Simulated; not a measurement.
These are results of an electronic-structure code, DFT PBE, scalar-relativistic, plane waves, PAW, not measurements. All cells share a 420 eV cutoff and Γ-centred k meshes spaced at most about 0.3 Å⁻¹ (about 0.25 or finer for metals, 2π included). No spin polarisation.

Temperature and zero-point effects are left out.

Question: Which of these relaxed structures of Ga2P is the lowest in energy?
A.

Space group P-4m2 (No. 115). a = 3.706 Å, b = 3.706 Å, c = 4.388 Å, α = 90.00°, β = 90.00°, γ = 90.00°
```csv
atom,site,symmetry,x,y,z
Ga,2g,2mm.,0.5000,0.0000,0.6490
P,1a,-4m2,0.0000,0.0000,0.0000
```

B.

Space group Fm-3m (No. 225). a = 6.291 Å, b = 6.291 Å, c = 6.291 Å, α = 90.00°, β = 90.00°, γ = 90.00°
```tsv
atom	site	symmetry	x	y	z
Ga	8c	-43m	0.2500	0.7500	0.7500
P	4a	m-3m	0.0000	0.0000	0.0000
```

C.

Space group P6_3/mmc (No. 194). a = 2.854 Å, b = 2.854 Å, c = 15.412 Å, α = 90.00°, β = 90.00°, γ = 120.00°
| atom | site | symmetry | x | y | z |
| --- | --- | --- | --- | --- | --- |
| Ga | 4f | 3m. | 0.3333 | 0.6667 | 0.8458 |
| P | 2a | -3m. | 0.0000 | 0.0000 | 0.0000 |

Answer: A. The next of these, B, lies 104 meV/atom higher. Forms: A P-4m2; B anti-fluorite type, Fm-3m; C P6_3/mmc. Counting P atoms around Ga (those within 1.25 times the shortest such distance or 1.15 times the sum of covalent radii; the shortest distance is added where it is long for a bond): A has Ga 2; B has Ga 4 from 2.7 Å; C has Ga 3 from 2.9 Å. All come from invented guesses. Even the lowest of the cells shown lies +0.04 eV/atom against the elements.

In P-4m2, Fm-3m an odd number of electrons in the primitive cell allows no gap without spin; a larger cell or a magnetic state could open one. Cells relaxed within their symmetry can be saddle points. Some types were kept out of the candidates beforehand, so the set may lack a known form.
